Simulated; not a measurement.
Method: DFT PBE, scalar-relativistic, plane waves, PAW. Several structures of Si3Sn were relaxed, and the powder pattern of one of them was computed from 10° to 70° in 2θ (λ = 1.5406 Å; lines under 1 % are left out).

Cu Kα1 powder pattern (kinematic, no thermal factors).
| 2θ (°) | relative intensity |
| --- | --- |
| 12.39 | 37 |
| 24.92 | 18 |
| 28.86 | 60 |
| 31.52 | 59 |
| 37.77 | 11 |
| 38.49 | 100 |
| 48.22 | 11 |
| 51.13 | 6 |
| 51.14 | 30 |
| 52.84 | 7 |
| 57.71 | 11 |
| 59.78 | 18 |
| 59.79 | 7 |
| 61.32 | 8 |
| 65.30 | 13 |
| 65.79 | 20 |

Problem. Which structure gives it?
A.

```cif
data_structure
_symmetry_space_group_name_H-M 'P-6m2'
_symmetry_Int_Tables_number 187
_cell_length_a 3.5691
_cell_length_b 3.5691
_cell_length_c 7.1395
_cell_angle_alpha 90.000
_cell_angle_beta 90.000
_cell_angle_gamma 120.000
_cell_volume 78.76
loop_
_atom_site_label
_atom_site_type_symbol
_atom_site_symmetry_multiplicity
_atom_site_Wyckoff_symbol
_atom_site_fract_x
_atom_site_fract_y
_atom_site_fract_z
_atom_site_occupancy
Si1 Si 1 a 0.00000 0.00000 0.00000 1
Si2 Si 2 h 0.33333 0.66667 0.19535 1
Sn1 Sn 1 b 0.00000 0.00000 0.50000 1
```

B.

```cif
data_structure
_symmetry_space_group_name_H-M 'Pm-3n'
_symmetry_Int_Tables_number 223
_cell_length_a 5.3196
_cell_length_b 5.3196
_cell_length_c 5.3196
_cell_angle_alpha 90.000
_cell_angle_beta 90.000
_cell_angle_gamma 90.000
_cell_volume 150.53
loop_
_atom_site_label
_atom_site_type_symbol
_atom_site_symmetry_multiplicity
_atom_site_Wyckoff_symbol
_atom_site_fract_x
_atom_site_fract_y
_atom_site_fract_z
_atom_site_occupancy
Si1 Si 6 c 0.00000 0.50000 0.25000 1
Sn1 Sn 2 a 0.00000 0.00000 0.00000 1
```

C.

```cif
data_structure
_symmetry_space_group_name_H-M 'Cmmm'
_symmetry_Int_Tables_number 65
_cell_length_a 5.8870
_cell_length_b 6.9618
_cell_length_c 3.5877
_cell_angle_alpha 90.000
_cell_angle_beta 90.000
_cell_angle_gamma 90.000
_cell_volume 147.04
loop_
_atom_site_label
_atom_site_type_symbol
_atom_site_symmetry_multiplicity
_atom_site_Wyckoff_symbol
_atom_site_fract_x
_atom_site_fract_y
_atom_site_fract_z
_atom_site_occupancy
Si1 Si 4 e 0.25000 0.25000 0.00000 1
Si2 Si 2 d 0.00000 0.00000 0.50000 1
Sn1 Sn 2 c 0.50000 0.00000 0.50000 1
```

Solution. A. Its strongest line, at 2θ = 38.49°, has d = λ/(2 sin θ) = 2.337 Å and is the (1 0 2) reflection of the conventional P-6m2 cell with a = 3.569 Å, c = 7.139 Å. The others have their strongest lines at 41.5° (B); 35.9° (C).

The cells needn't be stable.
